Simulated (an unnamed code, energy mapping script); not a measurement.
# Spin model of NiHO2 monolayer from collinear orders

Wanted: the magnetic order of NiHO2 monolayer, its couplings and an estimate of its ordering temperature, by PBE+U (7.2 eV).

Program: the unnamed code. Level of theory: PBE with U = 7.2 eV on Ni d, ortho-atomic projectors, anderson mixing with step 0.2, low accuracy preset; plane waves, U on orthogonalised atomic orbitals unless named otherwise, collinear spin, no spin–orbit coupling. Results are calculated unless marked as measured.

## (1) Starting point

The cell holds 4 atoms: 1 Ni, 2 O and 1 H. Its edges and angles: a = 2.979 Å, b = 2.979 Å, c = 17.990 Å, α = 90.0°, β = 90.0°, γ = 120.0°. It derives from NiHO2. one layer cut from the bulk crystal, unrelaxed, 15 A of vacuum. Vacuum lies along c.

The cell comes from a database of computed structures, and need not be the one that the compound takes in experiment.

The U corrects the self-interaction that lets semilocal functionals spread d and f electrons too far. Its value here is typed, not computed. Settings are also changed on purpose: anderson mixing with step 0.2, low accuracy preset.

## (2) One set of occupation matrices for all orders

A corrected shell can settle in several orbital fillings. One parallel run, with an occupation width a fifth wider than the orders use, therefore is to supply the occupation matrices. All orders start from them.

input.yaml

```yaml
crystal:
  lattice:
    - [2.978559138, 2.89e-07, 0.0]
    - [-1.489279819, 2.579507736, 0.0]
    - [0.0, 0.0, 17.990392]
  atoms:
    - { symbol: Ni, position: [0.666667, 0.333333, 0.472014], spin: 2.0 }
    - { symbol: O, position: [3.33e-07, 0.999999667, 0.416889] }
    - { symbol: O, position: [0.333333667, 0.666666333, 0.528454] }
    - { symbol: H, position: [0.333333667, 0.666666333, 0.583111] }
magnetization:
  spin_polarized: true
kpoints:
  mp_grid: { grid: [14, 14, 1] }
hamiltonian:
  xc: pbe
  hubbard:
    sites: [{ species: Ni, l: d, u_eff: 7.2 }]
    projectors: ortho-atomic
scf:
  occupations: { method: fermi_dirac, width: 0.06 }
  mixing: { algorithm: anderson, beta: 0.2 }
output:
  eigenvalues: true
accuracy: low
```

Started as:

```sh
$ dft run input.yaml --threads 4 --pin off --max-ram 8192MiB --backend cpu --events-out ev --progress --plain --runs-dir out
```

Numbers of over 12 decimals in the logs are rounded to 6 here.

The log of the run:

```text
Engine: dft, aarch64-unknown-linux-gnu
Pseudopotentials: kind: paw
Pseudopotential: Ni, paw, valence charge 18, recommended cutoff 420 eV (normal), Ni.paw
Pseudopotential: O, paw, valence charge 6, recommended cutoff 420 eV (normal), O.paw
Pseudopotential: H, paw, valence charge 1, recommended cutoff 420 eV (normal), H.paw
Functional definition: PBE
  parameter kappa = 0.804
  parameter beta = 0.066725
  exchange = pbe_x(kappa = kappa, mu = beta*pi^2/3)
  correlation = pbe_c(beta = beta)
Crystal: 4 atoms, lattice volume = 138.224 Å³
Basis set: ecut = 420 eV, 2629 PW (Γ)
Bands: 21, of which v1, the nominal top of the filled ones, is band 16 counted from 1 (15 counted from 0)
Symmetry: 6 space group operations
Space group: P3m1 (ITA 156), of the structure as read, at distance tolerance 5.2e-5 Å
Magnetic group: BNS 156.49 (UNI 1279), of the structure as read, at distance tolerance 5.2e-5 Å
k-points: 24 of 196 (time reversal used)
Non-local potential: Ni, projectors of the file, l = 0: 3, l = 1: 2, l = 2: 3, l = 3: 1
Non-local potential: O, projectors of the file, l = 0: 2, l = 1: 2, l = 2: 1
Non-local potential: H, projectors of the file, l = 0: 2, l = 1: 1
PAW form: soft (Blöchl's): semilocal exchange-correlation on the pseudo side does not see the compensation charge
PAW one-centre angular grid: Ni, 590 points (default); XC on 64 Gauss nodes
PAW one-centre angular grid: O, 110 points (default); XC on 64 Gauss nodes
PAW one-centre angular grid: H, 110 points (default); XC on 64 Gauss nodes
Initial density: superposition of atomic densities (neutral atoms: chi_scale 0, normalization atom)
Starting moments: Σ|m| = 2 μB on 1 of 4 sites
Initial wavefunctions: pseudopotential atomic-orbital guess
Functional: x = pbe(κ = 0.804, μ = 0.219515), c = pbe(β = 0.066725)
SCF iter   1: F=—  HF=-6985.031228 eV  |F-HF|=—  |Δ(HF+E_count)|=         —  Δρ=5.55e-2 (↑5.27e-2 ↓5.55e-2)  dr2=1.19e1  dr2_m=1.41e0  M=2.998 μB ∫|m|=3.004 μB  β_m=1.00  ethr=3.10e-3  ⟨swp⟩=6.9  Hψ=5490  notcnv=0
preconditioner: auto → none  [metal: Δε(μ)=0.057 eV  Ē_g=14.259 eV  σ=0.060 eV  W_gap=0.23  n_scr=12 (ndim 8)  ℏωp=15.1 eV  f_vac=0.697  D(μ)=4.56/eV (n_scr^D=18)  sad-step TF]
SCF iter   2: F=—  HF=-6983.846986 eV  |F-HF|=—  |Δ(HF+E_count)|=    1.18e0  Δρ=6.66e-2 (↑2.98e-2 ↓6.66e-2)  dr2=3.89e0  dr2_m=2.35e0  M=1.712 μB ∫|m|=1.777 μB  β_m=0.20  ethr=3.10e-3  ⟨swp⟩=2.5  Hψ=2415  notcnv=0  defer=19  κ⁻¹=1.0e0(r=1)
SCF iter   3: F=—  HF=-6983.774344 eV  |F-HF|=—  |Δ(HF+E_count)|=   7.26e-2  Δρ=3.75e-2 (↑2.83e-2 ↓3.75e-2)  dr2=1.00e0  dr2_m=1.07e0  M=1.753 μB ∫|m|=1.856 μB  β_m=0.20  ethr=3.10e-3  ⟨swp⟩=2.5  Hψ=2120  notcnv=0  defer=33  κ⁻¹=1.5e-1(r=2)
[...]
SCF iter  25: F=—  HF=-6985.689358 eV  |F-HF|=—  |Δ(HF+E_count)|=   6.20e-7  Δρ=3.31e-6 (↑2.91e-6 ↓3.31e-6)  dr2=7.28e-9  dr2_m=6.16e-9  M=1.000 μB ∫|m|=2.182 μB  β_m=0.80  ethr=2.34e-10  ⟨swp⟩=4.0  Hψ=3025  notcnv=0  κ⁻¹=6.3e-5(r=7)
SCF iter  26: F=-6985.689358 eV  HF=-6985.689358 eV  |F-HF|=4.66e-8  |Δ(HF+E_count)|=   1.51e-7  Δρ=1.36e-6 (↑1.18e-6 ↓1.36e-6)  dr2=2.20e-9  dr2_m=5.72e-10  M=1.000 μB ∫|m|=2.182 μB  ethr=2.35e-11  ⟨swp⟩=3.2  Hψ=2602  notcnv=0
SCF 1 converged in 26 iterations: F = -6985.689358 eV  dr2 = 2.20e-9
[...]
Symmetry: 2 space group operations
k-points: 57 of 196 (time reversal used)
[...]
Starting moments: Σ|m| = 2 μB on 1 of 4 sites; this step starts from the density that it was given
[...]
an SCF along what the orbitals of the run's state read of its open shells (or to have them read: on a GPU, or by another smearing), with 4 of the crystal's symmetry operations given up (57 k-points in place of 24), reached no lower state that the run goes on to. This is no proof of a minimum
this state was not tested for a lower state beside it, because the mixer in use, unlike msr1, does not test its closes by its own steps (another_mixer; see scf.mixing.algorithm and scf.lower_state_search)
SCF converged after 26 iterations
Magnetization: 1.0000 μB (16.0000 up, 15.0000 down)
Absolute magnetization: 2.1799 μB (∫|ρ↑−ρ↓|, with the PAW one-centre terms)
Spin contamination: 0.5292 ħ² per cell (⟨S²⟩ above its minimum at these occupations)
Per-site moments (μB) at R_I (Å): [(1.482533, 0.818870), (-0.513380, 0.818870), (0.00870856, 0.405612), (0.00309203, 0.405612)]
Free energy (F): -6985.689358 eV
Harris-Foulkes:  -6985.689358 eV  (|F-HF|=4.66e-8)
Internal energy: -6985.669531 eV  (E = F + TS)
E sigma→0 (E₀):  -6985.679445 eV
Entropy (-TS):   -0.019827 eV (-4.957 meV/atom)
Fermi energy:    -2.139961 eV
--- Per-component energies (eV) ---
  E_band       = -813.348223
  E_kinetic    = 635.824999
  E_local      = -28924.954914  (includes V_loc(G=0)·N_el)
  E_nonlocal   = 735.113995
  E_hartree    = 13830.763900
  E_xc         = -237.723114
  E_vxc        = -304.342511  (∫ρ·V_xc dr)
  E_hubbard    = 1.564750  (on-site DFT+U / exact-exchange correction)
  E_vhub       = -26.540299  (the Hubbard potential's part of the band-sum identity)
  E_paw        = -1943.215086  (= ΣΔE_a)
  E_vpaw       = -589.980478  (= ΣTr[D̂ρ^β])
  E_aug_tail   = 0.004253  (compensation charges beyond the density's cutoff)
  E_ewald      = 8916.951686
  E_smearing   = -0.019827  (= −TS)
  E_closure    = -0.000000  (closes the sum)
  Σ components = -6985.689358   (vs F -6985.689358, Δ=0.00e0)
--- Band table (eV; the first three rows and the last of 48) ---
  k-point 0 ↑: bands = [... 12 lower, -3.8788, -3.8788, -3.2018, -1.3875, -1.3875, -0.4050, 2.4125, 3.7676, ... 1 higher]
  k-point 1 ↑: bands = [... 12 lower, -4.1025, -3.8993, -3.1111, -1.5741, -1.4199, -0.2797, 2.5402, 3.9053, ... 1 higher]
  k-point 2 ↑: bands = [... 12 lower, -4.5458, -3.9729, -2.9966, -2.0430, -1.4997, 0.0694, 2.9072, 4.2980, ... 1 higher]
  k-point 23 ↓: bands = [... 12 lower, -5.1473, -4.6929, -3.5923, 1.4835, 1.5589, 4.8856, 6.3142, 7.3644, ... 1 higher]
Occupation matrices written to <dir>
```

Elapsed: 12 s, on 4 threads of Arm Neoverse V2, shared host; peak memory 0.72 GiB.

The run finished with changed settings (mix = ["anderson", 0.2] and acc = "low"); it serves as a test.

## (3) Order 1: parallel, cell A of 8 atoms

Each cell gets its own parallel run on the same mesh, so that most of the mesh error cancels in the differences.

input.yaml

```yaml
crystal:
  lattice:
    - [2.978559138, 2.89e-07, 0.0]
    - [-2.978559638, 5.159015472, 0.0]
    - [0.0, 0.0, 17.990392]
  atoms:
    - { symbol: Ni, position: [0.666667, 0.1666665, 0.472014], spin: 2.0 }
    - { symbol: Ni, position: [0.666667, 0.6666665, 0.472014], spin: 2.0 }
    - { symbol: O, position: [3.33e-07, 0.499999834, 0.416889] }
    - { symbol: O, position: [3.33e-07, 0.999999834, 0.416889] }
    - { symbol: O, position: [0.333333667, 0.333333166, 0.528454] }
    - { symbol: O, position: [0.333333667, 0.833333166, 0.528454] }
    - { symbol: H, position: [0.333333667, 0.333333166, 0.583111] }
    - { symbol: H, position: [0.333333667, 0.833333166, 0.583111] }
magnetization:
  spin_polarized: true
kpoints:
  mp_grid: { grid: [14, 7, 1] }
hamiltonian:
  xc: pbe
  hubbard:
    sites:
      - { species: Ni, l: d, u_eff: 7.2 }
      - { site: 0, l: d, u_eff: 7.2, starting_ns: [{ spin: up, occupation_matrix: ni1_major }, { spin: down, occupation_matrix: ni1_minor }] }
      - { site: 1, l: d, u_eff: 7.2, starting_ns: [{ spin: up, occupation_matrix: ni1_major }, { spin: down, occupation_matrix: ni1_minor }] }
    projectors: ortho-atomic
    occupation_matrices:
      ni1_major:
        matrix:
          - [0.997, 0.0, 0.0, 0.0, 0.0]
          - [0.0, 0.964, 0.0, 0.0, 0.025]
          - [0.0, 0.0, 0.964, 0.025, 0.0]
          - [0.0, 0.0, 0.025, 0.974, 0.0]
          - [0.0, 0.025, 0.0, 0.0, 0.974]
      ni1_minor:
        matrix:
          - [0.997, 0.0, 0.0, 0.0, 0.0]
          - [0.0, 0.481, 0.0, 0.0, 0.389]
          - [0.0, 0.0, 0.481, 0.389, 0.0]
          - [0.0, 0.0, 0.389, 0.705, 0.0]
          - [0.0, 0.389, 0.0, 0.0, 0.705]
scf:
  occupations: { method: fermi_dirac, width: 0.05 }
  mixing: { algorithm: anderson, beta: 0.2 }
output:
  eigenvalues: true
accuracy: low
```

The log of the run:

```text
[...]
Crystal: 8 atoms, lattice volume = 276.448 Å³
Basis set: ecut = 420 eV, 5329 PW (Γ)
Bands: 41, of which v1, the nominal top of the filled ones, is band 31 counted from 1 (30 counted from 0)
Symmetry: 4 space group operations
[...]
k-points: 32 of 98 (time reversal used)
[...]
Starting moments: Σ|m| = 4 μB on 2 of 8 sites
[...]
SCF iter   1: F=—  HF=-13974.111794 eV  |F-HF|=—  |Δ(HF+E_count)|=         —  Δρ=5.48e-2 (↑3.48e-2 ↓5.48e-2)  dr2=1.62e1  dr2_m=1.39e0  M=2.000 μB ∫|m|=3.800 μB  β_m=0.20  ethr=3.10e-3  ⟨swp⟩=7.4  Hψ=11775  notcnv=0  defer=17
[...]
SCF iter  22: F=-13971.372749 eV  HF=-13971.372749 eV  |F-HF|=1.41e-7  |Δ(HF+E_count)|=   1.30e-8  Δρ=7.49e-7 (↑7.49e-7 ↓6.61e-7)  dr2=1.43e-9  dr2_m=1.30e-10  M=2.000 μB ∫|m|=4.363 μB  ethr=9.59e-12  ⟨swp⟩=5.0  Hψ=8633  notcnv=0
SCF 1 converged in 22 iterations: F = -13971.372749 eV  dr2 = 1.43e-9
[...]
SCF converged after 22 iterations
Magnetization: 2.0000 μB (32.0000 up, 30.0000 down)
Absolute magnetization: 4.3591 μB (∫|ρ↑−ρ↓|, with the PAW one-centre terms)
[...]
Per-site moments (μB) at R_I (Å): [(1.482217, 0.818870), (1.482217, 0.818870), (-0.513187, 0.818870), (-0.513187, 0.818870), (0.0086223, 0.405612), (0.0086223, 0.405612), (0.00313576, 0.405612), (0.00313576, 0.405612)]
Free energy (F): -13971.372749 eV
[...]
Internal energy: -13971.346062 eV  (E = F + TS)
E sigma→0 (E₀):  -13971.359406 eV
Entropy (-TS):   -0.026687 eV (-3.336 meV/atom)
Fermi energy:    -2.141470 eV
[...]
--- Specified on-site occupations, and those of the state reported ---
  electrons in the specified blocks: 16.4840 specified, 16.4832 found
  site 1 (l=d) ↑: largest change of an orbital's occupation 0.0005; electrons 4.8730 specified, 4.8725 found; spectral distance 0.0009
[...]
site 1 (l=d) ↓: largest change of an orbital's occupation 0.0004; electrons 3.3690 specified, 3.3691 found; spectral distance 0.0005
[...]
--- Band table (eV; the first three rows and the last of 64) ---
  k-point 0 ↑: bands = [... 27 lower, -3.8817, -3.8817, -3.2046, -2.2870, -1.6942, -1.3882, -1.3882, -0.4075, ... 6 higher]
  k-point 1 ↑: bands = [... 27 lower, -4.1054, -3.9022, -3.1140, -2.3143, -1.6925, -1.5748, -1.4205, -0.2823, ... 6 higher]
  k-point 2 ↑: bands = [... 27 lower, -4.1623, -3.9758, -2.9994, -2.3883, -2.0439, -1.6830, -1.5004, 0.0669, ... 6 higher]
  k-point 31 ↓: bands = [... 27 lower, -4.5033, -3.4730, -3.4730, 1.4145, 1.4145, 1.5770, 1.5770, 3.4201, ... 6 higher]
Occupation matrices written to <dir>
```

Run time: 32 s. Hardware: 4 threads; peak memory 0.94 GiB.

The run ends ferromagnetic.

## (4) Run 2 (compensated +−; cell A, 8 atoms)

This order reverses 4 of the 6 neighbours at 2.98 Å, 4 of the 6 neighbours at 5.16 Å and 0 of the 6 neighbours at 5.96 Å, counted for an average magnetic atom.

input.yaml, as its differences from that of step 3:

```diff
@@ -7,3 +7,3 @@
     - { symbol: Ni, position: [0.666667, 0.1666665, 0.472014], spin: 2.0 }
-    - { symbol: Ni, position: [0.666667, 0.6666665, 0.472014], spin: 2.0 }
+    - { symbol: Ni, position: [0.666667, 0.6666665, 0.472014], spin: -2.0 }
     - { symbol: O, position: [3.33e-07, 0.499999834, 0.416889] }
@@ -24,3 +24,3 @@
       - { site: 0, l: d, u_eff: 7.2, starting_ns: [{ spin: up, occupation_matrix: ni1_major }, { spin: down, occupation_matrix: ni1_minor }] }
-      - { site: 1, l: d, u_eff: 7.2, starting_ns: [{ spin: up, occupation_matrix: ni1_major }, { spin: down, occupation_matrix: ni1_minor }] }
+      - { site: 1, l: d, u_eff: 7.2, starting_ns: [{ spin: up, occupation_matrix: ni1_minor }, { spin: down, occupation_matrix: ni1_major }] }
     projectors: ortho-atomic
```

The log of the run:

```text
[...]
Crystal: 8 atoms, lattice volume = 276.448 Å³
Basis set: ecut = 420 eV, 5329 PW (Γ)
Bands: 41, of which v1, the nominal top of the filled ones, is band 31 counted from 1 (30 counted from 0)
Symmetry: 2 space group operations
[...]
k-points: 32 of 98 (time reversal used)
[...]
Starting moments: Σ|m| = 4 μB on 2 of 8 sites
Starting magnetic order: antiferromagnet; a translation exchanges its spin sublattices: spin-degenerate at every k-point
[...]
SCF iter   1: F=—  HF=-13974.022189 eV  |F-HF|=—  |Δ(HF+E_count)|=         —  Δρ=4.42e-2 (↑4.42e-2 ↓4.42e-2)  dr2=1.62e1  dr2_m=9.87e-1  M=0.000 μB ∫|m|=3.523 μB  β_m=0.20  ethr=3.10e-3  ⟨swp⟩=6.8  Hψ=5836  notcnv=0  defer=23
[...]
SCF iter  25: F=-13971.147369 eV  HF=-13971.147369 eV  |F-HF|=1.16e-7  |Δ(HF+E_count)|=   6.53e-7  Δρ=4.14e-6 (↑4.14e-6 ↓4.14e-6)  dr2=1.07e-8  dr2_m=3.36e-8  M=0.000 μB ∫|m|=3.882 μB  ethr=8.32e-11  ⟨swp⟩=4.2  Hψ=4220  notcnv=0
SCF 1 converged in 25 iterations: F = -13971.147369 eV  dr2 = 1.07e-8
[...]
SCF converged after 25 iterations
Magnetization: 0.0000 μB (31.0000 up, 31.0000 down)
Absolute magnetization: 3.9138 μB (∫|ρ↑−ρ↓|, with the PAW one-centre terms)
[...]
Per-site moments (μB) at R_I (Å): [(1.486608, 0.818870), (-1.486608, 0.818870), (0.013165, 0.818870), (-0.013165, 0.818870), (0.00342667, 0.405612), (-0.00342667, 0.405612), (0.00136833, 0.405612), (-0.00136833, 0.405612)]
Free energy (F): -13971.147369 eV
[...]
Internal energy: -13971.108383 eV  (E = F + TS)
E sigma→0 (E₀):  -13971.127876 eV
Entropy (-TS):   -0.038986 eV (-4.873 meV/atom)
Fermi energy:    -2.197852 eV
[...]
--- Specified on-site occupations, and those of the state reported ---
  electrons in the specified blocks: 16.4840 specified, 16.4957 found
[...]
--- Band table (eV; the first three rows and the last of 64) ---
  k-point 0 ↑: bands = [... 27 lower, -3.6914, -3.4586, -3.2869, -1.9881, -1.6432, -0.3822, 1.6395, 1.8657, ... 6 higher]
  k-point 1 ↑: bands = [... 27 lower, -3.6977, -3.4750, -3.2234, -2.0931, -1.6640, -0.2656, 1.5639, 1.8610, ... 6 higher]
  k-point 2 ↑: bands = [... 27 lower, -3.7266, -3.5249, -3.1119, -2.3455, -1.7118, 0.0515, 1.3826, 1.8505, ... 6 higher]
  k-point 31 ↓: bands = [... 27 lower, -4.4485, -3.9135, -3.6747, -2.4366, -2.2623, 1.4484, 1.5999, 3.3407, ... 6 higher]
Occupation matrices written to <dir>
```

The job ended after 19 s (4 threads; peak memory 0.89 GiB).

The run ends antiferromagnetic, 115.77 meV a magnetic atom above the parallel order of its cell (energies taken at zero occupation width, not the printed F).

## (5) Parallel start in cell B (12 atoms)

A new cell needs its own zero of energy.

input.yaml

```yaml
crystal:
  lattice:
    - [-5.0e-07, 5.159015761, 0.0]
    - [-4.467839457, 7.738523208, 0.0]
    - [0.0, 0.0, 17.990392]
  atoms:
    - { symbol: Ni, position: [0.666667, 0.666666333, 0.472014], spin: 2.0 }
    - { symbol: Ni, position: [0.666667, 0.999999667, 0.472014], spin: 2.0 }
    - { symbol: Ni, position: [0.666667, 0.333333, 0.472014], spin: 2.0 }
    - { symbol: O, position: [3.33e-07, 0.333333, 0.416889] }
    - { symbol: O, position: [3.33e-07, 0.666666334, 0.416889] }
    - { symbol: O, position: [3.33e-07, 0.999999667, 0.416889] }
    - { symbol: O, position: [0.333333667, 0.999999666, 0.528454] }
    - { symbol: O, position: [0.333333667, 0.333333, 0.528454] }
    - { symbol: O, position: [0.333333667, 0.666666333, 0.528454] }
    - { symbol: H, position: [0.333333667, 0.999999666, 0.583111] }
    - { symbol: H, position: [0.333333667, 0.333333, 0.583111] }
    - { symbol: H, position: [0.333333667, 0.666666333, 0.583111] }
magnetization:
  spin_polarized: true
kpoints:
  mp_grid: { grid: [14, 14, 1] }
hamiltonian:
  xc: pbe
  hubbard:
    sites:
      - { species: Ni, l: d, u_eff: 7.2 }
      - { site: 0, l: d, u_eff: 7.2, starting_ns: [{ spin: up, occupation_matrix: ni1_major }, { spin: down, occupation_matrix: ni1_minor }] }
      - { site: 1, l: d, u_eff: 7.2, starting_ns: [{ spin: up, occupation_matrix: ni1_major }, { spin: down, occupation_matrix: ni1_minor }] }
      - { site: 2, l: d, u_eff: 7.2, starting_ns: [{ spin: up, occupation_matrix: ni1_major }, { spin: down, occupation_matrix: ni1_minor }] }
    projectors: ortho-atomic
    occupation_matrices:
      ni1_major:
        matrix:
          - [0.997, 0.0, 0.0, 0.0, 0.0]
          - [0.0, 0.964, 0.0, 0.0, 0.025]
          - [0.0, 0.0, 0.964, 0.025, 0.0]
          - [0.0, 0.0, 0.025, 0.974, 0.0]
          - [0.0, 0.025, 0.0, 0.0, 0.974]
      ni1_minor:
        matrix:
          - [0.997, 0.0, 0.0, 0.0, 0.0]
          - [0.0, 0.481, 0.0, 0.0, 0.389]
          - [0.0, 0.0, 0.481, 0.389, 0.0]
          - [0.0, 0.0, 0.389, 0.705, 0.0]
          - [0.0, 0.389, 0.0, 0.0, 0.705]
scf:
  occupations: { method: fermi_dirac, width: 0.05 }
  mixing: { algorithm: anderson, beta: 0.2 }
output:
  eigenvalues: true
accuracy: low
```

The log of the run:

```text
[...]
Crystal: 12 atoms, lattice volume = 414.672 Å³
Basis set: ecut = 420 eV, 8143 PW (Γ)
Bands: 62, of which v1, the nominal top of the filled ones, is band 47 counted from 1 (46 counted from 0)
Symmetry: 18 space group operations
[...]
k-points: 24 of 196 (time reversal used)
[...]
Starting moments: Σ|m| = 6 μB on 3 of 12 sites
[...]
k-point 1 ↑: bands = [... 43 lower, -3.8875, -3.1660, -2.6966, -2.6913, -2.1092, -2.1079, -1.4509, -1.3991, ... 11 higher]
  k-point 2 ↑: bands = [... 43 lower, -3.9096, -3.0910, -2.6296, -2.5930, -2.1174, -2.1059, -1.6274, -1.4358, ... 11 higher]
  k-point 23 ↓: bands = [... 43 lower, -3.3391, -3.3391, 1.0637, 1.0637, 1.2038, 1.7631, 1.7631, 1.7779, ... 11 higher]
Occupation matrices written to <dir>
[key lines of the parts left out:]
SCF converged after 22 iterations
Magnetization: 3.0000 μB (48.0000 up, 45.0000 down)
Free energy (F): -20957.058635 eV
Fermi energy:    -2.141013 eV
```

It took 58 s on 4 threads; peak memory 1.5 GiB; 3.8 min of CPU time.

The run ends ferromagnetic. For each magnetic atom its energy differs from the parallel run of the first cell by 0.46 meV, an error that one common reference would have brought in.

(Part 1 of 2 ends here.)

[Logs and program files are shortened in this print: banners, set-up blocks, solver, clock and traceback lines can be left out without a mark of their own.]

[Logs are printed without paths, hosts, clocks, repeated set-up lines and the standing remarks that a program may print on its own settings, such as how far it seeks lower states.]

[Hosts, paths, dates, database ids (printed as entryN), source tags and the programs' standing remarks are cut or masked in the printed files.]

[Where a cell is said to come from a database of computed structures, the database is the Materials Project.]
